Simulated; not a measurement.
The calculation used DFT PBE, scalar-relativistic, plane waves, PAW. The screen uses 420 eV, coarse Γ-centred meshes (up to 0.6 Å⁻¹ on the start cell), Gaussian smearing of 0.15 eV, tolerances of 0.08 eV/Å and 0.8 GPa and 16 steps at most, with the symmetry of each start kept. Magnetic atoms start with parallel moments. Energies are free energies per atom, good to about 0.1 eV/atom between metallic cells, end volumes are rough, and groups of ends are read at 0.1 Å.

Two trial cells of InCo₃N₄, not yet relaxed:

A.

```cif
data_structure
_symmetry_space_group_name_H-M 'P4/mmm'
_symmetry_Int_Tables_number 123
_cell_length_a 3.0460
_cell_length_b 3.0460
_cell_length_c 8.5533
_cell_angle_alpha 90.000
_cell_angle_beta 90.000
_cell_angle_gamma 90.000
_cell_volume 79.36
loop_
_atom_site_label
_atom_site_type_symbol
_atom_site_symmetry_multiplicity
_atom_site_Wyckoff_symbol
_atom_site_fract_x
_atom_site_fract_y
_atom_site_fract_z
_atom_site_occupancy
In1 In 1 a 0.00000 0.00000 0.00000 1
Co1 Co 2 h 0.50000 0.50000 0.74753 1
Co2 Co 1 b 0.00000 0.00000 0.50000 1
N1 N 2 g 0.00000 0.00000 0.25170 1
N2 N 1 c 0.50000 0.50000 0.00000 1
N3 N 1 d 0.50000 0.50000 0.50000 1
```

B.

```cif
data_structure
_symmetry_space_group_name_H-M 'I4/mmm'
_symmetry_Int_Tables_number 139
_cell_length_a 6.2180
_cell_length_b 6.2180
_cell_length_c 6.0753
_cell_angle_alpha 90.000
_cell_angle_beta 90.000
_cell_angle_gamma 90.000
_cell_volume 234.89
loop_
_atom_site_label
_atom_site_type_symbol
_atom_site_symmetry_multiplicity
_atom_site_Wyckoff_symbol
_atom_site_fract_x
_atom_site_fract_y
_atom_site_fract_z
_atom_site_occupancy
In1 In 2 b 0.00000 0.00000 0.50000 1
Co1 Co 4 d 0.00000 0.50000 0.25000 1
Co2 Co 2 a 0.00000 0.00000 0.00000 1
N1 N 8 f 0.25000 0.25000 0.25000 1
```

Question: Compare their energies before and after the relaxation.

Answer: As given, A is lower by 0.85 eV/atom. Relaxed, A is lower by 0.18 eV/atom, so the order holds. A goes from P4/mmm at 9.9 Å³/atom to P4/mmm at 9.6 Å³/atom and gains 0.12 eV/atom. B goes from I4/mmm at 14.7 Å³/atom to I4/mmm at 10.2 Å³/atom and gains 0.79 eV/atom. The closest pair in A goes from Co–N at 2.12 Å to Co–N at 1.84 Å. The closest pair in B goes from Co–N at 2.20 Å to Co–N at 1.86 Å. At the end: counting N atoms around Co and In (those within 1.25 times the shortest such distance or 1.15 times the sum of covalent radii; a plus sign parts nearer from farther groups; the shortest distance is added where it is long for a bond; a slash parts the counts of unlike sites), A has In 6, Co 1+4/2+4 and B has In 8, Co 4/8 from 2.4 Å. The lowest end among all the guesses of this search lies 0.22 eV/atom under the better of the two.

Other magnetic orders may lie lower.

Run times: of two of the runs behind this (PBE cell relaxation; inputs of 8 atoms), the shorter needed 52 s of wall time and the longer 66 s, on one thread of Arm Neoverse V2. Launch command: `dft run input.yaml --threads 1 --pin off --max-ram 2560MiB --backend cpu --events-out ev --progress --plain --runs-dir out`. The hosts were shared, and the program was a development build.
